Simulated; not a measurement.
Start of a relaxation of LiC:

```
Li C
1.0
     6.23184    0.00000    0.00000
     0.00000    2.88366    0.00000
     0.00000    0.00000    3.62037
Li C
4 4
Direct
  0.05650 0.75000 0.84995
  0.44350 0.25000 0.34995
  0.55650 0.75000 0.65005
  0.94350 0.25000 0.15005
  0.15428 0.25000 0.53118
  0.34572 0.75000 0.03118
  0.65428 0.25000 0.96882
  0.84572 0.75000 0.46882
```

Computed with an electronic-structure code, DFT PBE, scalar-relativistic, plane waves, PAW. Cutoff 420 eV, Gaussian smearing, Γ-centred meshes. Cell and atoms relax first on a coarse mesh and then on a finer one. In between, the cell is made exact in the group found at 0.06 Å. In metals the finer mesh still leaves noise of several meV/atom or more. The steps can't lower the symmetry of their start. No spin polarisation in the relaxation; trial moments died out in a coarse test.

A guess keeps its type if space group and coordination stay and the shape of the cell changes little (axis ratios within about 15 %, angles within 6°); the volume may change.

Task: Will the relaxed cell still be of the starting type?

Result: It doesn't keep its type. The symmetry stays Pnma (No. 62). The end has the FeB type. The volume per atom grows by 4.8 %, from 8.1 to 8.5 Å³. The shortest distance goes from 1.91 Å (Li–C) to 1.45 Å (C–C). Counting neighbours within 15 % of an atom's shortest distance, the start has C 4, Li 6 and the end C 2, Li 7. In detail, at the end Li has 7 C at 2.17–2.47 Å and 8 Li at 2.56–2.70 Å; C has 2 C at 1.45 Å and 7 Li at 2.17–2.47 Å.

```cif
data_structure
_symmetry_space_group_name_H-M 'Pnma'
_symmetry_Int_Tables_number 62
_cell_length_a 6.1896
_cell_length_b 2.5628
_cell_length_c 4.2985
_cell_angle_alpha 90.000
_cell_angle_beta 90.000
_cell_angle_gamma 90.000
_cell_volume 68.19
loop_
_atom_site_label
_atom_site_type_symbol
_atom_site_symmetry_multiplicity
_atom_site_Wyckoff_symbol
_atom_site_fract_x
_atom_site_fract_y
_atom_site_fract_z
_atom_site_occupancy
Li1 Li 4 c 0.16762 0.75000 0.89432 1
C1 C 4 c 0.98900 0.25000 0.57706 1
```

The last run used a 6×14×10 mesh (in the run's order of axes) for its 8-atom cell and Gaussian smearing of 0.10 eV. A structure relaxed within its symmetry needn't be a true minimum.

Wall-clock times with 8 atoms in the input, where recorded: PBE single point (3 runs), 2.9 to 14 s each; PBE cell relaxation (2 runs), 72 to 82 s each. They ran on one thread of Arm Neoverse V2. Launch command: `dft run input.yaml --threads 1 --pin off --max-ram 2560MiB --backend cpu --events-out ev --progress --plain --runs-dir out`. This isn't a like-for-like benchmark. The hosts were shared with other jobs. The program was a development build.
